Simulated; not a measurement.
A relaxed cell of Sn₄AsSe is given with its symmetry left out. The cell was found from a proposed guess, not taken from experiment.

Computed with DFT PBE, scalar-relativistic, plane waves, PAW. Cutoff 420 eV, Γ-centred mesh, Gaussian smearing, no spin polarisation.

```
CELL_PARAMETERS angstrom
4.14969 0.00000 0.00000
-2.07484 3.59374 0.00000
0.00000 0.00000 10.88864
ATOMIC_POSITIONS crystal
Sn 0.00000 0.00000 0.00513
Sn 0.66667 0.33333 0.30715
Sn 0.33333 0.66667 0.64093
Sn 0.66667 0.33333 0.82145
As 0.33333 0.66667 0.15443
Se 0.00000 0.00000 0.47590
```

Energies over the elements count from the elements' standard structures at the same level, with no fitted energy shifts. The references include grey tin.

(1) What space group does it have?

(2) How far does it lie from the elements in energy?

(3) Is it a metal?

Results:

(1) P3m1 (No. 156). Conventional cell: a = 4.150 Å, c = 10.889 Å. Sn on its first site has 3 As at 2.90 Å and 3 Sn at 3.12 Å; Sn on its second site has 3 As at 2.92 Å and 3 Se at 3.02 Å; around As lie 6 Sn at 2.90–2.92 Å; around Se lie 6 Sn at 2.99–3.02 Å; 2 more sites not described.

(2) −0.08 eV/atom.

(3) Yes, bands cross the Fermi level on the 12×12×4 mesh.

The last run used a 12×12×4 mesh (in the run's order of axes) for its 6-atom cell and Gaussian smearing of 0.10 eV. An odd number of electrons in the primitive cell allows no gap without spin; a larger cell or a magnetic state could open one. The cell is a metal run without spin; a magnetic state may lie lower. The reference forms of As and Se are held partly by dispersion forces, which this level lacks. Symmetry constrained the relaxation, so the result can be a saddle point. Another cell of the same search, in Pm, lies 22 meV/atom lower, so this cell isn't the stable form at this level.

Cost: 3 of the runs behind this (PBE cell relaxation; inputs of 6 atoms) took 41 s to 6.5 min of wall time each, on 1 to 4 threads of Arm Neoverse V2. Launch command of the longest: `dft run input.yaml --threads 1 --pin off --max-ram 2560MiB --backend cpu --events-out ev --progress --plain --runs-dir out`. The hosts were shared, so the times are rough. The program was a development build.
